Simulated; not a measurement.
**Competing defect configurations in rocksalt LiCl, charge −1**

Calculated with an electronic-structure code (density functional theory, PAW, plane waves); no spin–orbit coupling unless a column names it. Supercell Cl32Li32F, charge −1, a = 10.133 Å, b = 10.133 Å, c = 10.133 Å, α = 90.00°, β = 90.00°, γ = 90.00°, the single k point (¼, ¼, ¼) without its symmetry partners. All starts hold the same atoms, so total energies compare directly. Each was relaxed with PBEsol in a fixed cell; other functionals are single points on PBEsol atoms.

Starts (places in fractions of the cell):
- start 1: F started in the widest void at (0.375, 0.375, 0.375)
- start 2: F started at a second open point at (0.375, 0.500, 0.375)

Task: Which start is likely to end lowest, and by about how much?

Result: All starts ended in one structure, by their energies and neighbours.

| start | PBEsol energy above the lowest (eV) | r²SCAN energy above the lowest (eV) | moment (μB; PBEsol, r²SCAN) | nearest atoms at the end (Å) |
| --- | --- | --- | --- | --- |
| start 1 | 0.00 | 0.00 | 0 (no spin) | Li 1.87, Li 1.87, Li 1.87, Li 1.87 |
| start 2 | 0.00 | 0.00 | 0 (no spin) | Li 1.87, Li 1.87, Li 1.87, Li 1.87 |

In start 2 an atom moved over 1.2 Å, so the end is another structure than the start's name says.

Nearest atoms count from the first placed atom, else from the first vacant site. Each end is a point of small forces, not tested as a minimum, and a lower structure may exist that no start reached.

Wall-clock times with 65 atoms in the input: r2SCAN single point (2 runs), 36 to 37 s each; PBEsol relaxation (2 runs), 36 to 91 s each. They ran on 7 threads of Arm Neoverse V2. Launch command: `dft run in.yaml --threads 7 --pin off --max-ram 13300MiB --runs-dir r --events-out ev --progress --plain`. This isn't a like-for-like benchmark. The hosts were shared with other jobs. The program was a development build.
